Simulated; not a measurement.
Start of a relaxation of GaP2:

```cif
data_structure
_symmetry_space_group_name_H-M 'P 1'
_symmetry_Int_Tables_number 1
_cell_length_a 10.1278
_cell_length_b 10.1278
_cell_length_c 10.1278
_cell_angle_alpha 21.050
_cell_angle_beta 21.050
_cell_angle_gamma 21.050
_cell_volume 117.37
loop_
_atom_site_label
_atom_site_type_symbol
_atom_site_fract_x
_atom_site_fract_y
_atom_site_fract_z
_atom_site_occupancy
Ga1 Ga 0.25810 0.25810 0.25810 1
Ga2 Ga 0.74190 0.74190 0.74190 1
P1 P 0.17870 0.17870 0.17870 1
P2 P 0.82130 0.82130 0.82130 1
P3 P 0.62680 0.62680 0.62680 1
P4 P 0.37320 0.37320 0.37320 1
```

Computed with an electronic-structure code, DFT PBE, scalar-relativistic, plane waves, PAW. Cutoff 420 eV, Gaussian smearing, Γ-centred meshes. Cell and atoms relax first on a coarse mesh, the cell is then made exact in the group found at 0.06 to 0.08 Å, and last on a converged mesh; the steps can't lower the symmetry of their start. No spin polarisation.

A guess keeps its type if space group and coordination stay and the shape of the cell changes little (axis ratios within about 15 %, angles within 6°); the volume may change.

Problem. Will the relaxed cell still be of the starting type?

Solution. It keeps its type. The symmetry stays R-3m (No. 166). The volume per atom grows by 8.7 %, from 19.6 to 21.3 Å³. The shortest distance goes from 2.25 Å (P–P) to 2.31 Å (Ga–P). The ratio c/a of the conventional cell changes by a factor of 0.97. Counting neighbours within 15 % of an atom's shortest distance, the start has Ga 4, P 3/4 and the end Ga 4, P 3/4.

The zero of energy is the elements' standard structures at the same level; no fitted shifts are applied. The references include black phosphorus.

Problem. At what energy does it end?

Solution. +0.03 eV/atom. It can't be a ground state, since the elements alone are lower.

The last run used a 12×12×12 mesh for its 6-atom cell and Gaussian smearing of 0.10 eV. For metals, differences of a few meV/atom aren't resolved. Weakly bound directions are ill-defined at this level, which has no dispersion term. The reference form of P is held partly by dispersion forces, which this level lacks. Symmetry constrained the relaxation, so the result can be a saddle point. Another cell of the same search, in Pnnm, lies 73 meV/atom lower, so this cell isn't the stable form at this level.

In counts of neighbours, a slash parts the counts of unlike sites.

Timing: 3 of the runs behind this (PBE cell relaxation; inputs of 6 atoms) needed 16 s to 2.4 min of wall time each, on one thread of Intel Xeon 6975P-C (Granite Rapids). Launch command: `dft run input.yaml --threads 1 --pin off --max-ram 2560MiB --backend cpu --events-out ev --progress --plain --runs-dir out`. The hosts were shared, and the program was a development build.
